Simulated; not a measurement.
# LaN (zincblende structure)

Computed with an electronic-structure code (plane waves, PAW, 500 eV cutoff): r²SCAN, scalar-relativistic, no spin polarisation, 8×8×8 k-mesh, Gaussian smearing of 0.05 eV. The datasets are the program's generated set soft_2.

```
La N
1.0
     0.00000    2.80237    2.80237
     2.80237    0.00000    2.80237
     2.80237    2.80237    0.00000
La N
1 1
Cartesian
  0.0000 0.0000 0.0000
  1.4012 1.4012 1.4012
```

This is a trial structure; measured cells of the compound in the Crystallography Open Database are in space group Fm-3m (rock salt).

The cell is relaxed to zero pressure at this level.

Path: Γ–X–U | K–Γ–L–W–X, with Γ = (0.000, 0.000, 0.000), X = (-0.500, -0.500, 0.000), U = (-0.375, -0.375, 0.250), K = (-0.375, 0.000, 0.375), L = (0.000, 0.000, 0.500), W = (-0.500, -0.250, 0.250) in reciprocal vectors of the calculation's cell.

Problem. Is it a metal or an insulator, and if it has a gap, where are the band edges on this path?

Solution. An insulator with a gap of 1.51 eV on the path, the valence band topping at X and the conduction band bottoming at Γ; the smallest direct gap is 2.51 eV.

Bands as a text map, energy in eV from the Fermi level (dashes), each leg drawn with the same width:
```
  4.86 |**                * *****  **    * *      **    
  4.57 |**               **********       ********      
  4.29 |************************************************
  4.00 | *** *****************   ***********************
  3.71 |  ********************            **************
  3.43 |**            *****  ****************           
  3.14 |     **    ****** ***             ****          
  2.86 |  * *  ****                           **********
  2.57 |   *                                            
  2.29 |                  **        **                  
  2.00 |   *             *  *      *  ******   **       
  1.71 |    *************         *         ***  *******
  1.43 |  *                                             
  1.14 |                     *   *                      
  0.86 |**                    ***                       
  0.57 |                                                
  0.29 |                                                
  0.00 |------------------------------------------------
 -0.29 |                                                
 -0.57 |                                                
 -0.86 |      ********                        **********
 -1.14 |     *      *****                  ***     *    
 -1.43 |                **            *****       *     
 -1.71 |    *            *           *          **      
 -2.00 |   *              **        *    *******        
 -2.29 |                 ****       *********   *       
 -2.57 | **           ***  ***   ***             **     
 -2.86 |**          **      *******                *    
        Γ      X      UK       Γ       L       W       X
```

Formal charges La³⁺, N³⁻ balance and leave closed shells on every ion, so a band insulator is expected, and the gap is 1.51 eV.

Within 0.6 eV of the edges the projected states are 75 % N 2p at the top of the valence band and 52 % La 6s at the bottom of the conduction band. The valence edge mixes anion p with metal states, so the bond is partly covalent and the gap isn't a plain transfer from N to La.

Semilocal functionals underestimate band gaps, commonly by a third or more. No spin–orbit coupling, a notable omission for heavy elements.

The r2SCAN single point behind this (2 atoms in its input) took 16 s of wall time on 2 threads of Arm Neoverse V1, with a peak memory of 0.43 GiB. Launch command: `dft run input.yaml --threads 2 --pin off --max-ram 2662MiB --backend cpu --events-out ev --progress --plain --runs-dir out`. The host was shared, and the program was a development build.
